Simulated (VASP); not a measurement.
PrCoO3, 5 atoms in the cell. The structure is cubic, space group Pm-3m (No. 221). Conventional cell: a = 3.780 Å, b = 3.780 Å, c = 3.780 Å, α = 90.00°, β = 90.00°, γ = 90.00°. Pr (site symmetry m-3m) is surrounded by 12 O at 2.67 Å. Co (site symmetry m-3m) has 6 O at 1.89 Å as nearest neighbours. O (site symmetry 4/mmm) has 2 Co at 1.89 Å as nearest neighbours. Measurements of this composition are mostly on another form, of space group No. 62.

* Program: VASP 6.6.1
* Task: single point
* Functional: PBE
* Potentials or basis: VASP PAW PBE potentials, release 64 (Pr, Co, O)
* Cutoff: 520 eV
* k mesh: 5 × 5 × 5
* Occupations: gaussian, width 0.05 eV
* Spin: collinear spin, typed start
* Starting moments: [2.0, 4.0, 0.0, 0.0, 0.0] μB
* Hubbard terms: Pr f U = 8.0 eV, Co d U = 8.0 eV
* Dipole correction: no
* Further INCAR settings: ALGO = Normal; EDIFF = 1e-06; NBANDS = 32

Potentials or basis: VASP PAW PBE potentials, release 64 (Pr, Co, O).

Launch:

```console
$ cat potpaw_PBE.64/Pr/POTCAR potpaw_PBE.64/Co/POTCAR potpaw_PBE.64/O/POTCAR > POTCAR
$ mpirun -np 1 vasp_std > vasp.out
```

Hardware: 1 thread of Intel(R) Xeon(R) Platinum 8375C CPU @ 2.90GHz (Ice Lake), on a shared host.

Question: Estimate the wall time of this run.

Answer: Wall time 6.7 min on 1 thread of Intel(R) Xeon(R) Platinum 8375C CPU @ 2.90GHz (Ice Lake) (shared host), peak memory 0.2 GiB. Counts: scf iterations 98, k points 10.
